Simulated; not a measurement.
Wanted: the native input for a run.

- Task: single point
- Functional: PBEsol
- Potentials or basis: built-in PAW
- Cutoff: 420 eV (not typed: the program's choice for these potentials)
- k mesh: 7 × 7 × 7
- Occupations: gaussian, width 0.05 eV
- Spin: collinear spin, ferromagnetic start
- Starting moments: [3.0, 0.0] μB
- Hubbard terms: Cr d U = 4 eV
- Hubbard projectors: ortho-atomic (the default)
- Double counting: fll (the default)

CrN:

```xyz
2
Lattice="2.6065 0.0000 0.0000 0.0000 2.6065 0.0000 0.0000 0.0000 2.6065" Properties=species:S:1:pos:R:3 pbc="T T T"
Cr    0.0000    0.0000    0.0000
N     1.3032    1.3032    1.3032
```

The cell comes from a database or a generator and needn't be the stable form of this composition.

The input as run:

input.yaml

```yaml
crystal:
  lattice:
    - [2.60647773, 0.0, 0.0]
    - [0.0, 2.60647773, 0.0]
    - [0.0, 0.0, 2.60647773]
  atoms:
    - { symbol: Cr, position: [0.0, 0.0, 0.0], spin: 3.0 }
    - { symbol: "N", position: [0.5, 0.5, 0.5] }
hamiltonian:
  xc: pbesol
  pseudopotentials: { kind: paw }
  hubbard: { sites: [{ species: Cr, l: d, u_eff: 4.0 }] }
magnetization:
  spin_polarized: true
kpoints:
  mp_grid: { grid: [7, 7, 7] }
scf:
  occupations: { method: gaussian, width: 0.05 }
output:
  forces: true
  stress: true
  eigenvalues: true
```

Potentials or basis: built-in PAW.

Launch:

```sh
$ dft run input.yaml --threads 2 --pin off --max-ram 5632MiB --backend cpu --events-out ev --progress --plain --runs-dir out
```

It gave:

- Pressure: 15.0 GPa
- Band gap on the k mesh: none (metal or under the smearing width)
- Net moment: 3.00 μB per cell
- Absolute moment: 4.31 μB per cell
- Site moments: Cr +3.16; N -0.64 μB

Caveat: the magnetic or orbital state may not be the lowest; the pressure holds a Pulay correction of +0.5 GPa for the finite cutoff; a cell with one magnetic atom can't hold antiferromagnetic order, which such compounds often take; the PAW data sets come from PBE, with cores solved anew for the run's functional, which leaves a small shift of forces and pressure.

Run time: 5.8 s on 2 threads of Arm Neoverse V1, on a shared host, peak memory 0.34 GiB.
